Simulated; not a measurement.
# LuPO4: ¹⁷O NMR of the central transition

Cell: an entry of the Crystallography Open Database (COD) (listed for 1273 K) whose atoms were relaxed with PBE, the cell held.

Space group I4_1/amd:1 (No. 141); a = 6.8295, c = 5.9981 Å.

| site | Wyckoff | site symmetry | x | y | z |
| --- | --- | --- | --- | --- | --- |
| Lu | 4a | -4m2 | 0.0000 | 0.5000 | 0.2500 |
| P | 4b | -4m2 | 0.0000 | 0.0000 | 0.5000 |
| O | 16h | .m. | 0.0000 | 0.1768 | 0.3372 |

One atom of each set is listed; the run and its k-mesh use a cell of 12 atoms with edges of 5.68, 5.68, 5.68 Å.

Method: Kohn–Sham DFT, r2SCAN, plane waves and PAW, scalar-relativistic, 500 eV cutoff, Γ-centred 5×5×5 k-points, Fermi–Dirac smearing 0.02 eV.

¹⁷O has I = 5/2 and Q = -25.58 mb (Pyykkö 2018); at 7.05 T its Larmor frequency is ν₀ = 40.7 MHz. Only the quadrupole interaction is simulated: positions count from each site's isotropic chemical shift, and J coupling is left out, as are shift anisotropy and dipolar coupling, which fast spinning averages.

(1) Simulate the second-order pattern (fast magic-angle spinning, Gaussian broadening 0.3 kHz) of site O (1 P at 1.55 Å, 2 Lu at 2.27–2.36 Å).

Results:

(1) The calculation gives C_Q = -5.90 MHz and η = 0.18, so ν_Q = 0.885 MHz and the centre of gravity lies at -127 ppm (-5.19 kHz).

| offset (kHz) | height |
| --- | --- |
| -13.46 | 0 |
| -13.04 | 1 |
| -12.63 | 6 |
| -12.21 | 7 |
| -11.79 | 7 |
| -11.37 | 7 |
| -10.96 | 7 |
| -10.54 | 7 |
| -10.12 | 8 |
| -9.70 | 8 |
| -9.29 | 8 |
| -8.87 | 15 |
| -8.45 | 44 |
| -8.03 | 58 |
| -7.62 | 86 |
| -7.20 | 71 |
| -6.78 | 57 |
| -6.36 | 52 |
| -5.95 | 50 |
| -5.53 | 49 |
| -5.11 | 49 |
| -4.69 | 50 |
| -4.28 | 52 |
| -3.86 | 55 |
| -3.44 | 61 |
| -3.02 | 73 |
| -2.61 | 100 |
| -2.19 | 80 |
| -1.77 | 64 |
| -1.35 | 43 |
| -0.93 | 2 |
| -0.52 | 0 |

At O V_zz points along its shortest bond, to P (within 4°).

At this cell the principal stresses reach 5 GPa in size with r2SCAN, which can matter for small gradients. The largest force is 0.5 eV/Å, so the atoms aren't at the calculated equilibrium and relaxing them would move these values. Without spin–orbit coupling the gradients at and beside Lu can be off by some per cent, at some sites by more.

The run took 41 s of wall time (41 s of CPU time) and 0.86 GiB at its peak, on 1 thread of Arm Neoverse V1 (aarch64; 8 cores open to the job, memory cap 2.5 GiB, no GPU), a shared host with a load of 0.6 a core.
